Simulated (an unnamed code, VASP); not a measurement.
## InGaP2 in VASP and in the unnamed code

INCAR

```
SYSTEM = InGaP2
PREC = Accurate ; ENCUT = 520
EDIFF = 1E-6 ; ISMEAR = -1
SIGMA = 0.02 ; LREAL = .False.
LASPH = .True. ; NELM = 150
ALGO = Normal ; ISIF = 2
LWAVE = .False. ; LCHARG = .False.
MAGMOM = 0 0 0 0 0 0 0 0 0 0 0 0 ; LORBIT = 11
LSORBIT = .True. ; GGA_COMPAT = .False.
LORBMOM = .True. ; GGA = PE
NBANDS = 50
```

File KPOINTS:

```
Automatic mesh
0
Gamma
  6 6 4
  0 0 0
```

Contents of POSCAR:

```
InGaP2
1.0
    4.0043304188      0.0000000000      0.0000000000
    0.0000000000      4.0043304188      0.0000000000
    0.0000000000      0.0000000000      5.7125961601
Ga P In
1 2 1
Direct
    0.0000000000      0.0000000000      0.0000000000
    0.0000000000      0.5000000000      0.2286480619
    0.5000000000      0.0000000000      0.7713519381
    0.5000000000      0.5000000000      0.5000000000
```

Input for the unnamed code:

```yaml
crystal:
  lattice:
    - [4.0043304188, 0.0, 0.0]
    - [0.0, 4.0043304188, 0.0]
    - [0.0, 0.0, 5.7125961601]
  atoms:
    - { symbol: Ga, position: [0.0, 0.0, 0.0] }
    - { symbol: P, position: [0.0, 0.5, 0.2286480619] }
    - { symbol: In, position: [0.5, 0.5, 0.5] }
    - { symbol: P, position: [0.5, 0.0, 0.7713519381] }
kpoints:
  mp_grid: { grid: [6, 6, 4] }
  band_path:
    path:
      - [0.0, 0.0, 0.0]
      - [0.0, 0.5, 0.0]
      - [0.5, 0.5, 0.0]
      - [0.0, 0.0, 0.5]
      - [0.0, 0.5, 0.5]
      - [0.5, 0.5, 0.5]
    npoints: 1
hamiltonian:
  xc: pbe
scf:
  occupations: { method: fermi_dirac, width: 0.02 }
  n_extra_bands: 10
magnetization:
  noncollinear: true
  spin_orbit: true
output:
  forces: true
  stress: true
  eigenvalues: true
  write_density: true
  write_potential: true
  elf: true
  volumetric_format: npy
```

Alike in both runs: task single point; functional PBE; k mesh 6 × 6 × 4; occupations fermi-dirac, width 0.02 eV; non-collinear spin, spin-orbit coupling.

```csv
,VASP,unnamed code
version,VASP 6.6.1,unnamed code
potentials or method,"VASP PAW PBE potentials, release 64 (Ga_d, P, In_d)","plane waves, PAW"
plane-wave cutoff (eV),520,420
valence electrons in the cell,36,36
```

|  | VASP | unnamed code | unnamed code less VASP |
| --- | --- | --- | --- |
| gap on the k mesh at the Fermi level (eV) | 0.89 | 0.89 | +0.004 |
| pressure (GPa) | 1.9 | 2.0 | +0.03 |
| rms of the force components (eV/Å) | 0.007 | 0.007 | -0.0005 |
| net moment per atom (μB) | 0.00 | 0.00 | 0.000 |

Time and hardware:

|  | VASP | unnamed code |
| --- | --- | --- |
| wall time | not given | 30 s |
| run on | 1 core | 2 threads |
| processor | Intel Xeon Platinum 8559C (Emerald Rapids) | Arm Neoverse V1 |
| launch command | `mpirun -np 1 vasp_ncl > vasp.out` | `dft run input.yaml --threads 2 --pin off --max-ram 2211MiB --backend cpu --events-out ev --progress --plain --runs-dir out` |

Each run was timed once on a host shared with other jobs, which can slow it. A time includes anything else that the run computed. The unnamed code was a development build.
